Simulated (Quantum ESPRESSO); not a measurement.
# N on fcc sites of Co(0001), stepped through the coverage, part 9 of 10

Aim: how the results for N on fcc sites of Co(0001) change with the coverage.

Quantum ESPRESSO 7.5; plane-wave DFT, PBE, GBRV ultrasoft pseudopotentials.

So far. Step 9 (Relaxing the ions, 0.75 ML): The relaxation lowers the energy by 116 meV an atom. On the free atoms the largest force ends at 0.007 eV/Å. Step 10 (SCF with pw.x, 0.75 ML): Inside the slab this potential holds the local part of the pseudopotentials, which can be repulsive at the nuclei; only its value in the vacuum has a meaning of its own.

**11. Relaxation with pw.x, 1 ML**

System of this step: Co(0001), 3 layers, 1 sites a cell, 1 N on fcc sites. The cell holds 4 atoms: 3 Co and 1 N. Its edges and angles: a = 2.491 Å, b = 2.491 Å, c = 19.220 Å, α = 90.0°, β = 90.0°, γ = 60.0°. It derives from Co. Vacuum lies along c.

Input file m7.relax.in:

```
&control
  prefix = 'm7.relax'
  outdir = './out'
  pseudo_dir = './pseudo'
  nstep = 70
  forc_conv_thr = 0.0015
  calculation = 'relax'
/
&system
  ibrav = 0
  nat = 4
  ntyp = 2
  ecutwfc = 40
  ecutrho = 200
  occupations = 'smearing'
  smearing = 'mv'
  degauss = 0.02
  nspin = 2
  starting_magnetization(1) = 0.28
/
&electrons
  conv_thr = 1e-07
  mixing_beta = 0.3
  electron_maxstep = 120
  mixing_mode = 'local-TF'
/
&ions
/
ATOMIC_SPECIES
  Co  58.9332  co_pbe_v1.2.uspp.F.UPF
  N   14.0070  n_pbe_v1.2.uspp.F.UPF
CELL_PARAMETERS angstrom
  2.49074849200000 0.00000000000000 0.00000000000000
  1.24537424600000 2.15705146850978 0.00000000000000
  0.00000000000000 0.00000000000000 19.22005779648325
ATOMIC_POSITIONS crystal
  Co  0.666666666700 0.666666666700 0.360718550372 0 0 0
  Co  0.333333333400 0.333333333400 0.465616020132 0 0 0
  Co  0.666666666700 0.666666666700 0.570513489893
  N   0.000000000000 0.000000000000 0.639281449628
K_POINTS automatic
  10 10 1 0 0 0
```

Launch:

```sh
OMP_NUM_THREADS=1 mpirun -n 8 pw.x -nk 4 -in m7.relax.in > m7.relax.out
```

What it wrote:

```text
[banner, memory and clock lines left out]
Program PWSCF v.7.5 starts
[...]
Message from routine setup:
[...]
number of electrons       =        56.00
     number of Kohn-Sham states=           34
     kinetic-energy cutoff     =      40.0000  Ry
     charge density cutoff     =     200.0000  Ry
[...]
number of k points=    14  Marzari-Vanderbilt smearing, width (Ry)=  0.0200
[...]
Dense  grid:    33319 G-vectors     FFT dimensions: (  24,  24, 180)
[...]
negative rho (up, down):  3.801E-05 2.369E-05
     Starting wfcs are   43 randomized atomic wfcs
[...]
negative rho (up, down):  3.175E-02 3.006E-02
[...]
estimated scf accuracy    <     178.21726595 Ry
     total magnetization       =     3.49 Bohr mag/cell
     absolute magnetization    =     3.90 Bohr mag/cell
[...]
negative rho (up, down):  3.421E-02 3.500E-02
[...]
estimated scf accuracy    <      26.70038816 Ry
     total magnetization       =     5.23 Bohr mag/cell
     absolute magnetization    =     5.89 Bohr mag/cell
[...]
negative rho (up, down):  2.566E-02 2.554E-02
[...]
estimated scf accuracy    <       3.55564165 Ry
     total magnetization       =     4.85 Bohr mag/cell
     absolute magnetization    =     5.37 Bohr mag/cell
[...]
negative rho (up, down):  2.350E-02 2.332E-02
[...]
estimated scf accuracy    <       3.89957216 Ry
     total magnetization       =     4.22 Bohr mag/cell
     absolute magnetization    =     5.13 Bohr mag/cell
[...]
negative rho (up, down):  1.621E-02 1.595E-02
[...]
estimated scf accuracy    <       0.27334144 Ry
     total magnetization       =     4.41 Bohr mag/cell
     absolute magnetization    =     5.11 Bohr mag/cell
[...]
negative rho (up, down):  1.133E-02 1.125E-02
[...]
estimated scf accuracy    <       0.29554964 Ry
     total magnetization       =     4.34 Bohr mag/cell
     absolute magnetization    =     5.16 Bohr mag/cell
[...]
negative rho (up, down):  7.943E-03 7.965E-03
[...]
estimated scf accuracy    <       0.19127668 Ry
     total magnetization       =     4.24 Bohr mag/cell
     absolute magnetization    =     5.04 Bohr mag/cell
[...]
negative rho (up, down):  3.719E-03 3.797E-03
[...]
estimated scf accuracy    <       0.06095785 Ry
     total magnetization       =     4.12 Bohr mag/cell
     absolute magnetization    =     4.89 Bohr mag/cell
[...]
negative rho (up, down):  3.216E-04 3.392E-04
[...]
estimated scf accuracy    <       0.03947211 Ry
     total magnetization       =     4.08 Bohr mag/cell
     absolute magnetization    =     4.78 Bohr mag/cell
[...]
estimated scf accuracy    <       0.01546719 Ry
     total magnetization       =     4.10 Bohr mag/cell
     absolute magnetization    =     4.75 Bohr mag/cell
[...]
estimated scf accuracy    <       0.01105735 Ry
     total magnetization       =     4.15 Bohr mag/cell
     absolute magnetization    =     4.75 Bohr mag/cell
[...]
negative rho (up, down):  2.035E-03 1.744E-03
[...]
estimated scf accuracy    <       0.02030359 Ry
     total magnetization       =     4.14 Bohr mag/cell
     absolute magnetization    =     4.76 Bohr mag/cell
[...]
negative rho (up, down):  2.158E-03 1.892E-03
[...]
estimated scf accuracy    <       0.00653015 Ry
     total magnetization       =     4.15 Bohr mag/cell
     absolute magnetization    =     4.76 Bohr mag/cell
[...]
negative rho (up, down):  2.926E-03 2.621E-03
[...]
estimated scf accuracy    <       0.00256297 Ry
     total magnetization       =     4.16 Bohr mag/cell
     absolute magnetization    =     4.77 Bohr mag/cell
[...]
negative rho (up, down):  2.790E-03 2.631E-03
[...]
estimated scf accuracy    <       0.00171183 Ry
     total magnetization       =     4.17 Bohr mag/cell
     absolute magnetization    =     4.79 Bohr mag/cell
[...]
negative rho (up, down):  2.094E-03 1.973E-03
[...]
estimated scf accuracy    <       0.00032457 Ry
     total magnetization       =     4.16 Bohr mag/cell
     absolute magnetization    =     4.81 Bohr mag/cell
[...]
negative rho (up, down):  1.720E-03 1.604E-03
[...]
estimated scf accuracy    <       0.00018920 Ry
     total magnetization       =     4.15 Bohr mag/cell
     absolute magnetization    =     4.80 Bohr mag/cell
[...]
negative rho (up, down):  4.662E-04 4.210E-04
[...]
estimated scf accuracy    <       0.00014828 Ry
     total magnetization       =     4.15 Bohr mag/cell
     absolute magnetization    =     4.80 Bohr mag/cell
[...]
negative rho (up, down):  3.617E-04 3.303E-04
[...]
estimated scf accuracy    <       0.00002161 Ry
     total magnetization       =     4.16 Bohr mag/cell
     absolute magnetization    =     4.80 Bohr mag/cell
[...]
negative rho (up, down):  1.909E-04 1.788E-04
[...]
estimated scf accuracy    <       0.00001653 Ry
     total magnetization       =     4.16 Bohr mag/cell
     absolute magnetization    =     4.80 Bohr mag/cell
[...]
negative rho (up, down):  1.509E-04 1.524E-04
[...]
estimated scf accuracy    <       0.00000684 Ry
     total magnetization       =     4.16 Bohr mag/cell
     absolute magnetization    =     4.80 Bohr mag/cell
[...]
negative rho (up, down):  9.022E-05 9.092E-05
[...]
estimated scf accuracy    <       0.00000156 Ry
     total magnetization       =     4.16 Bohr mag/cell
     absolute magnetization    =     4.80 Bohr mag/cell
[...]
negative rho (up, down):  5.909E-05 5.980E-05
[...]
estimated scf accuracy    <       0.00000064 Ry
     total magnetization       =     4.16 Bohr mag/cell
     absolute magnetization    =     4.80 Bohr mag/cell
[...]
negative rho (up, down):  5.640E-05 5.634E-05
[...]
estimated scf accuracy    <       0.00000039 Ry
     total magnetization       =     4.16 Bohr mag/cell
     absolute magnetization    =     4.80 Bohr mag/cell
[...]
negative rho (up, down):  4.662E-05 4.638E-05
[...]
the Fermi energy is     2.5471 ev
!    total energy              =    -915.39587465 Ry
     estimated scf accuracy    <       0.00000008 Ry
     smearing contrib. (-TS)   =       0.00231603 Ry
     internal energy E=F+TS    =    -915.39819068 Ry
[...]
one-electron contribution =   -5949.48429963 Ry
     hartree contribution      =    2979.80613344 Ry
     xc contribution           =    -103.03187948 Ry
     ewald contribution        =    2157.31185499 Ry
     total magnetization       =     4.16 Bohr mag/cell
[...]
the Fermi energy is     2.7299 ev
!    total energy              =    -915.42896387 Ry
     estimated scf accuracy    <       0.00000004 Ry
     smearing contrib. (-TS)   =       0.00184835 Ry
     internal energy E=F+TS    =    -915.43081222 Ry
[...]
one-electron contribution =   -5878.22483771 Ry
     hartree contribution      =    2944.40340367 Ry
     xc contribution           =    -103.21594866 Ry
     ewald contribution        =    2121.60657048 Ry
     total magnetization       =     3.88 Bohr mag/cell
     absolute magnetization    =     4.31 Bohr mag/cell
     convergence has been achieved in  17 iterations
     negative rho (up, down):  6.162E-05 5.536E-05
[...]
Total force =     0.007966     Total SCF correction =     0.000504
[...]
negative rho (up, down):  5.963E-05 7.568E-05
[...]
negative rho (up, down):  9.024E-05 1.038E-04
[...]
estimated scf accuracy    <       0.02761432 Ry
     total magnetization       =     3.94 Bohr mag/cell
     absolute magnetization    =     4.35 Bohr mag/cell
[...]
negative rho (up, down):  8.780E-05 9.717E-05
[...]
estimated scf accuracy    <       0.00092647 Ry
     total magnetization       =     3.86 Bohr mag/cell
     absolute magnetization    =     4.29 Bohr mag/cell
[...]
negative rho (up, down):  8.817E-05 9.488E-05
[...]
estimated scf accuracy    <       0.00110429 Ry
     total magnetization       =     3.86 Bohr mag/cell
     absolute magnetization    =     4.29 Bohr mag/cell
[...]
negative rho (up, down):  9.036E-05 9.314E-05
[...]
estimated scf accuracy    <       0.00030548 Ry
     total magnetization       =     3.86 Bohr mag/cell
     absolute magnetization    =     4.29 Bohr mag/cell
[...]
negative rho (up, down):  9.274E-05 9.149E-05
[...]
estimated scf accuracy    <       0.00007726 Ry
     total magnetization       =     3.85 Bohr mag/cell
     absolute magnetization    =     4.28 Bohr mag/cell
[...]
negative rho (up, down):  9.136E-05 8.715E-05
[...]
estimated scf accuracy    <       0.00001498 Ry
     total magnetization       =     3.84 Bohr mag/cell
     absolute magnetization    =     4.28 Bohr mag/cell
[...]
negative rho (up, down):  8.487E-05 7.973E-05
[...]
estimated scf accuracy    <       0.00000330 Ry
     total magnetization       =     3.83 Bohr mag/cell
     absolute magnetization    =     4.27 Bohr mag/cell
[...]
negative rho (up, down):  7.116E-05 6.548E-05
[...]
estimated scf accuracy    <       0.00000221 Ry
     total magnetization       =     3.83 Bohr mag/cell
     absolute magnetization    =     4.26 Bohr mag/cell
[...]
negative rho (up, down):  6.697E-05 6.102E-05
[...]
estimated scf accuracy    <       0.00000023 Ry
     total magnetization       =     3.82 Bohr mag/cell
     absolute magnetization    =     4.26 Bohr mag/cell
[...]
negative rho (up, down):  6.068E-05 5.442E-05
[...]
estimated scf accuracy    <       0.00000017 Ry
     total magnetization       =     3.82 Bohr mag/cell
     absolute magnetization    =     4.26 Bohr mag/cell
[...]
negative rho (up, down):  6.054E-05 5.440E-05
[...]
estimated scf accuracy    <       0.00000003 Ry
     total magnetization       =     3.82 Bohr mag/cell
     absolute magnetization    =     4.26 Bohr mag/cell
[...]
negative rho (up, down):  5.901E-05 5.306E-05
[...]
estimated scf accuracy    <       0.00000001 Ry
     total magnetization       =     3.82 Bohr mag/cell
     absolute magnetization    =     4.26 Bohr mag/cell
[...]
negative rho (up, down):  6.115E-05 5.538E-05
[...]
the Fermi energy is     2.7602 ev
!    total energy              =    -915.42904727 Ry
     estimated scf accuracy    <          4.0E-09 Ry
     smearing contrib. (-TS)   =       0.00160424 Ry
     internal energy E=F+TS    =    -915.43065151 Ry
[...]
one-electron contribution =   -5874.26476205 Ry
     hartree contribution      =    2942.47788871 Ry
     xc contribution           =    -103.22697508 Ry
     ewald contribution        =    2119.58319691 Ry
     total magnetization       =     3.82 Bohr mag/cell
     absolute magnetization    =     4.25 Bohr mag/cell
     convergence has been achieved in  13 iterations
     negative rho (up, down):  6.115E-05 5.538E-05
[...]
Total force =     0.002209     Total SCF correction =     0.000248
[...]
negative rho (up, down):  5.433E-05 6.010E-05
[...]
negative rho (up, down):  6.402E-05 6.614E-05
[...]
estimated scf accuracy    <       0.00299769 Ry
     total magnetization       =     3.84 Bohr mag/cell
     absolute magnetization    =     4.27 Bohr mag/cell
[...]
negative rho (up, down):  6.586E-05 6.608E-05
[...]
estimated scf accuracy    <       0.00014384 Ry
     total magnetization       =     3.81 Bohr mag/cell
     absolute magnetization    =     4.25 Bohr mag/cell
[...]
negative rho (up, down):  6.766E-05 6.681E-05
[...]
estimated scf accuracy    <       0.00017548 Ry
     total magnetization       =     3.81 Bohr mag/cell
     absolute magnetization    =     4.25 Bohr mag/cell
[...]
negative rho (up, down):  7.049E-05 6.810E-05
[...]
estimated scf accuracy    <       0.00004464 Ry
     total magnetization       =     3.81 Bohr mag/cell
     absolute magnetization    =     4.25 Bohr mag/cell
[...]
negative rho (up, down):  7.308E-05 6.902E-05
[...]
estimated scf accuracy    <       0.00000945 Ry
     total magnetization       =     3.81 Bohr mag/cell
     absolute magnetization    =     4.25 Bohr mag/cell
[...]
negative rho (up, down):  7.390E-05 6.837E-05
[...]
estimated scf accuracy    <       0.00000185 Ry
     total magnetization       =     3.81 Bohr mag/cell
     absolute magnetization    =     4.25 Bohr mag/cell
[...]
negative rho (up, down):  7.224E-05 6.654E-05
[...]
estimated scf accuracy    <       0.00000034 Ry
     total magnetization       =     3.81 Bohr mag/cell
     absolute magnetization    =     4.24 Bohr mag/cell
[...]
negative rho (up, down):  6.640E-05 6.096E-05
[...]
estimated scf accuracy    <       0.00000032 Ry
     total magnetization       =     3.80 Bohr mag/cell
     absolute magnetization    =     4.24 Bohr mag/cell
[...]
negative rho (up, down):  6.523E-05 5.953E-05
[...]
estimated scf accuracy    <       0.00000002 Ry
     total magnetization       =     3.80 Bohr mag/cell
     absolute magnetization    =     4.24 Bohr mag/cell
[...]
negative rho (up, down):  6.179E-05 5.591E-05
[...]
estimated scf accuracy    <       0.00000001 Ry
     total magnetization       =     3.80 Bohr mag/cell
     absolute magnetization    =     4.24 Bohr mag/cell
[...]
negative rho (up, down):  6.119E-05 5.538E-05
[...]
estimated scf accuracy    <          2.4E-09 Ry
     total magnetization       =     3.80 Bohr mag/cell
     absolute magnetization    =     4.24 Bohr mag/cell
[...]
negative rho (up, down):  6.041E-05 5.473E-05
[...]
estimated scf accuracy    <          1.5E-09 Ry
     total magnetization       =     3.80 Bohr mag/cell
     absolute magnetization    =     4.24 Bohr mag/cell
[...]
negative rho (up, down):  6.104E-05 5.537E-05
[...]
the Fermi energy is     2.7689 ev
!    total energy              =    -915.42905385 Ry
     estimated scf accuracy    <          2.8E-10 Ry
     smearing contrib. (-TS)   =       0.00155480 Ry
     internal energy E=F+TS    =    -915.43060865 Ry
[...]
one-electron contribution =   -5872.49170473 Ry
     hartree contribution      =    2941.60419632 Ry
     xc contribution           =    -103.22957739 Ry
     ewald contribution        =    2118.68647714 Ry
     total magnetization       =     3.80 Bohr mag/cell
     absolute magnetization    =     4.24 Bohr mag/cell
     convergence has been achieved in  13 iterations
     negative rho (up, down):  6.104E-05 5.537E-05
[...]
Total force =     0.001508     Total SCF correction =     0.000035
[...]
```

It took 90 s on 8 MPI ranks of Arm Neoverse N1, shared host; peak memory 0.6 GiB.

Relaxation path:

| step | energy less that of the first step (eV) | largest force (eV/Å) |
| --- | --- | --- |
| 1 | 0.0000 | 3.5703 |
| 2 | -0.3219 | 1.8164 |
| 3 | -0.4502 | 0.1792 |
| 4 | -0.4513 | 0.0562 |
| 5 | -0.4514 | 0.0310 |

The atoms that moved most (Å):

| atom | dx | dy | dz | length |
| --- | --- | --- | --- | --- |
| Co3 | 0.000 | 0.000 | 0.160 | 0.160 |
| N4 | 0.000 | 0.000 | -0.126 | 0.126 |

The relaxation lowers the energy by 113 meV an atom. On the free atoms the largest force ends at 0.031 eV/Å.

Numbers from this step:

| Quantity | Value |
| --- | --- |
| free energy | -12455.0468 eV |
| Fermi energy | 2.769 eV |
| magnetization | 3.8 μB |
| absolute magnetization | 4.24 μB |
| site moments | 1.715, 1.646, 0.3542, 0.0047 μB |

(Continued in part 10 of 10.)

[Logs are printed without paths, hosts, clocks, repeated set-up lines and the standing remarks that a program may print on its own settings, such as how far it seeks lower states.]

[Hosts, paths, dates, database ids (printed as entryN), source tags and the programs' standing remarks are cut or masked in the printed files.]

[Maps of the electrostatic potential energy from the unnamed code leave out the sawtooth potential of an applied field or a dipole correction, so their vacuum need not be flat; planar profiles and work functions include it.]
